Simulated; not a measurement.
## Two states of YbMn₂Sb₂

```
CELL_PARAMETERS angstrom
4.55571 0.01095 0.05116
-2.26837 4.02145 -0.02953
0.08417 -0.00750 7.53643
ATOMIC_POSITIONS crystal
Yb 0.98278 0.96599 0.97905
Mn 0.33521 0.67553 0.63694
Mn 0.61697 0.27050 0.38922
Sb 0.32746 0.64130 0.27062
Sb 0.65453 0.36331 0.71924
```

The numbers come from plane-wave PAW DFT: PBE, 420 eV, 5×5×3 (shifted by 0.5, 0, 0.5 steps) k points, fermi-dirac occupations (width 0.1 eV). Nothing was relaxed.

State A: Mn2 up, Mn3 up (collinear spin). State B: Mn2 down, Mn3 up (collinear spin).

Task: Compare the two self-consistent states.

Result: State B is lower by 114.1 meV an atom at zero smearing; in free energy at this smearing B lies -102.4 meV an atom from A.

```json
{"state": "A", "free energy (meV/atom)": "102.4", "largest moment in a small sphere (μB)": "3.72", "net moment (μB/cell)": "8.25", "gap on mesh (eV)": "metal", "pressure (GPa)": "-1.8", "largest force (eV/Å)": "1.97"}
{"state": "B", "free energy (meV/atom)": "0.0", "largest moment in a small sphere (μB)": "3.74", "net moment (μB/cell)": "0.04", "gap on mesh (eV)": "0.09 (under the smearing)", "pressure (GPa)": "-2.2", "largest force (eV/Å)": "1.89"}
```

Origin: a strained cell with displaced atoms, so it need not be a known compound. Caveats: the k mesh is coarse if the cell is a metal; atoms or cell far from equilibrium; f shells without a U or exact exchange are poorly placed.

Of two timed runs behind this (inputs of 5 atoms), the shorter took 2.7 min of wall time and the longer 3 min, on one thread (processor not recorded). The program was a development build.
